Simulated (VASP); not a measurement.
# SnSe₂: self-consistent run

SnSe₂, P3m1 (no. 156), 3 atoms in the cell. R2SCAN with rVV10; PAW potentials Sn_d, Se (PBE set).

The cell is changed on purpose: last atom moved by 0.04 Å along z, cell strained by -1.0% along z.

What the run is for: forces.

## Input

INCAR:
```
SYSTEM = SnSe2
METAGGA = R2SCAN ; LUSE_VDW = .True.
IVDW_NL = 2 ; BPARAM = 11.95
CPARAM = 0.0093 ; ISMEAR = 0
SIGMA = 0.03 ; LWAVE = .False.
LCHARG = .False. ; ISIF = 2
PREC = Accurate ; LASPH = .True.
LREAL = .False. ; ALGO = Normal
EDIFF = 1E-7 ; NELM = 120
GGA_COMPAT = .False. ; ENCUT = 620
EFERMI = MIDGAP ; LMIXTAU = .True.
NBANDS = 35 ; ADDGRID = .False.
```

KPOINTS:
```
Automatic mesh
0
Gamma
  13 13 7
  0 0 0
```

POSCAR:
```
SnSe2
1.0
    3.8110000000      0.0000000000      0.0000000000
   -1.9055000000      3.3004228138      0.0000000000
    0.0000000000      0.0000000000      6.0746400000
Sn Se
1 2
Direct
    0.0000000000      0.0000000000      0.0000000000
    0.6666666700      0.3333333300      0.7510000000
    0.3333333300      0.6666666700      0.2555189000
```

Commands:
```
cat potpaw_PBE.64/Sn_d/POTCAR potpaw_PBE.64/Se/POTCAR > POTCAR
mpirun -np 1 vasp_std > vasp.out
```

## Result

- Pressure (GPa): 2.89
- Gap on the mesh (eV): 0.907
- Fermi level (eV): 4.529

Levels at the zone centre (eV from the valence top there):

| 1 | 2 | 3 |
|---|---|---|
| -0.465 | 0.000 | 1.422 |

The largest force is 0.675 eV/A.

VASP 6.6.1 took 835 s on 1 core (Intel Xeon 6975P-C (Granite Rapids)), a shared host.
